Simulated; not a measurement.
Method: DFT PBE, scalar-relativistic, plane waves, PAW. All cells share a 420 eV cutoff and Γ-centred k meshes spaced at most about 0.3 Å⁻¹ (about 0.25 or finer for metals, 2π included). No spin polarisation.

These are static total energies at zero pressure.

Two relaxed structures of MgHgBr3:

A.

```yaml
crystal:
  lattice:
    - [5.29482, 0.00000, 0.00000]
    - [0.00000, 5.29482, 0.00000]
    - [0.00000, 0.00000, 5.29482]
  atoms:
    - { symbol: Mg, position: [0.50000, 0.50000, 0.50000] }
    - { symbol: Hg, position: [0.00000, 0.00000, 0.00000] }
    - { symbol: Br, position: [0.50000, 0.00000, 0.50000] }
    - { symbol: Br, position: [0.50000, 0.50000, 0.00000] }
    - { symbol: Br, position: [0.00000, 0.50000, 0.50000] }
```

B.

```yaml
crystal:
  lattice:
    - [5.53831, 0.00000, 0.00000]
    - [0.00000, 5.53831, 0.00000]
    - [0.00000, 0.00000, 5.53831]
  atoms:
    - { symbol: Mg, position: [0.50000, 0.50000, 0.50000] }
    - { symbol: Hg, position: [0.00000, 0.00000, 0.00000] }
    - { symbol: Br, position: [0.50000, 0.00000, 0.00000] }
    - { symbol: Br, position: [0.00000, 0.50000, 0.00000] }
    - { symbol: Br, position: [0.00000, 0.00000, 0.50000] }
```

Question: Which placement of the atoms is lower in energy, and by how much?

Answer: A is lower, by 0.49 eV/atom. The two share one framework of sites and differ in which element sits where. A has the cubic perovskite type, space group Pm-3m (No. 221), 29.7 Å³/atom and no gap on its mesh; B has the cubic perovskite type, space group Pm-3m (No. 221), 34.0 Å³/atom and no gap. Counting Br atoms around Hg and Mg (those within 1.25 times the shortest such distance or 1.15 times the sum of covalent radii; the shortest distance is added where it is long for a bond), A has Mg 6, Hg 12 from 3.7 Å and B has Mg 12 from 3.9 Å, Hg 6. The denser one is the lower, and pressure would at first widen the difference. Both come from invented guesses.

Spin–orbit coupling, which can matter for Hg, is left out. In Pm-3m at 29.7 Å³/atom, Pm-3m at 34.0 Å³/atom an odd number of electrons in the primitive cell allows no gap without spin; a larger cell or a magnetic state could open one.
